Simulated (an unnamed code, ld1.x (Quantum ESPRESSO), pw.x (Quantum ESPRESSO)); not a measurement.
## praseodymium: does the ultrasoft potential hold in the solid?

```json
{"Element": "Pr", "Generator": "ld1.x (Quantum ESPRESSO) 7.5", "Type": "ultrasoft", "Functional": "PBE", "Relativity": "scalar-relativistic", "Frozen core": "[Kr] 4d10", "Valence charge": "13", "Reference configuration": "4f3 5s2 5p6 5d0 6s2 6p0", "Partial waves": "5s (bound): rcut 2.05, rcutus 2.30 bohr; 6s (bound): rcut 2.05, rcutus 2.30 bohr; 5p (bound): rcut 2.50, rcutus 2.75 bohr; 6p (bound, empty): rcut 2.50, rcutus 2.75 bohr; 5d (bound, empty): rcut 3.00, rcutus 4.10 bohr; 5d channel at 1.9 Ry: rcut 3.00, rcutus 4.10 bohr; 4f (bound): rcut 1.20, rcutus 1.35 bohr; 4f channel at 2.5 Ry: rcut 1.20, rcutus 1.35 bohr", "Local potential": "all-electron potential smoothed inside 1.40 bohr (lloc = -2)", "Core correction": "a·sin(br)/r model core, default radius (core density twice the valence density)", "Augmentation charge": "PSQ, inside the norm-conserving radii"}
```

Crystal test: fcc Pr in pw.x 7.5, no spin, 12³ k-points, Fermi–Dirac smearing 0.01 Ry, cutoffs 145/900 Ry. The lattice is a test structure that the element need not adopt, and mesh and smearing are coarse. Spin polarisation and strong correlation are left out, which matters for this element.

pw.x input:

```
&control
  calculation='scf', prefix='x', pseudo_dir='./', outdir='./tmp', tstress=.true., disk_io='none'
/
&system
  ibrav=0, nat=1, ntyp=1, ecutwfc=145, ecutrho=900, nbnd=14,
  occupations='smearing', smearing='fd', degauss=0.01
/
&electrons
  conv_thr=1e-09, mixing_beta=0.4, electron_maxstep=70
/
ATOMIC_SPECIES
Pr 1.0 Pr.UPF
CELL_PARAMETERS angstrom
  0.00000000 2.31875032 2.31875032
  2.31875032 0.00000000 2.31875032
  2.31875032 2.31875032 0.00000000
ATOMIC_POSITIONS crystal
Pr 0.0000 0.0000 0.0000
K_POINTS automatic
12 12 12 0 0 0
```

```bash
pw.x < Pr.scf.in > Pr.scf.out
```

**Question.** How does the run end?

**Answer.** Failed (cdiaghg: S matrix not positive definite). The atomic test gives a lowest overlap eigenvalue of -0.16 in the s channel. The largest radius (4.10 bohr) exceeds half the bond length (3.10 bohr), so the spheres overlap, which is one possible source of error among others. The ghost test of this file was not conclusive. Its overlap operator is not positive definite. Atomic configuration tests: test run stopped at test 3 of 7 (negative rho). The log shows:

```
Message from routine setup:
     using ibrav=0 with symmetry is DISCOURAGED, use correct ibrav instead
     lattice parameter (alat)  =       6.1968  a.u.
     unit-cell volume          =     168.2630 (a.u.)^3
     number of electrons       =        13.00
     number of Kohn-Sham states=           14
     kinetic-energy cutoff     =     145.0000  Ry
     charge density cutoff     =     900.0000  Ry
     scf convergence threshold =      1.0E-09
     Exchange-correlation= PBE
     number of k points=    72  Fermi-Dirac smearing, width (Ry)=  0.0100
     iteration #  1     ecut=   145.00 Ry     beta= 0.40
     total energy              =    -117.01893332 Ry
     estimated scf accuracy    <       6.61238091 Ry
     iteration #  2     ecut=   145.00 Ry     beta= 0.40
     Error in routine cdiaghg (42):
     S matrix not positive definite
```
